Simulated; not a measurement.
# LuAs (CsCl-type structure)

Method: r²SCAN, scalar-relativistic; no spin polarisation; PAW, 500 eV, 10×10×10 k-mesh, Gaussian smearing of 0.05 eV. The datasets are the program's generated set soft_2.

```cif
data_structure
_symmetry_space_group_name_H-M 'P 1'
_symmetry_Int_Tables_number 1
_cell_length_a 3.4940
_cell_length_b 3.4940
_cell_length_c 3.4940
_cell_angle_alpha 90.000
_cell_angle_beta 90.000
_cell_angle_gamma 90.000
_cell_volume 42.66
loop_
_atom_site_label
_atom_site_type_symbol
_atom_site_fract_x
_atom_site_fract_y
_atom_site_fract_z
_atom_site_occupancy
Lu1 Lu 0.00000 0.00000 0.00000 1
As1 As 0.50000 0.50000 0.50000 1
```

This is a trial structure: such lanthanide and actinide compounds mostly take the rock-salt structure.

The cell above was scaled in volume, its shape and atoms being fixed by the lattice's symmetry. Energies are counted from the cell above.

The cell is relaxed to zero pressure at this level.

```csv
V (Å³/atom),ΔE (meV/atom),P (GPa)
20.47,9.8,3.8
20.90,2.4,1.8
21.33,0.0,0.0
21.75,2.2,-1.7
22.18,?,?
22.82,25.6,-5.2
```

Task: Fill in the withheld row.

Result: ΔE (meV/atom): 8.7, P (GPa): -3.2.

Task: What do the points give for the equilibrium volume, the bulk modulus and its pressure derivative (third-order Birch–Murnaghan)?

Result: V0 = 21.33 Å³/atom, B0 = 87 GPa, B0′ = 3.4.

B0·V0 = 86.5 GPa × 21.33 Å³ = 11.52 eV/atom sets the scale: near the minimum ΔE ≈ ½ B0 V0 x², with x = V/V0 − 1, and a pressure of 0.9 GPa squeezes the volume by about 1 %. At the ends of the curve: x = −4.0 % predicts 9.2 meV/atom and the run gives 9.8; x = +7.0 % predicts 28.2 meV/atom and the run gives 25.6. The lopsidedness is anharmonic: atoms resist being pushed together more than being pulled apart.

These numbers lack spin–orbit coupling. A displaced or strained copy of the relaxed cell lay 1.5 meV/atom lower, so the structure isn't a true minimum at this level, unless the mesh, which matters in a metal, makes it so.

Cost: 7 of the runs behind this (r2SCAN single point; inputs of 2 atoms) took 5.6 to 20 s of wall time each (median 6.1 s), on 2 threads of Arm Neoverse V1. Launch command: `dft run input.yaml --threads 2 --pin off --max-ram 2662MiB --backend cpu --events-out ev --progress --plain --runs-dir out`. The hosts were shared, so the times are rough. The program was a development build.
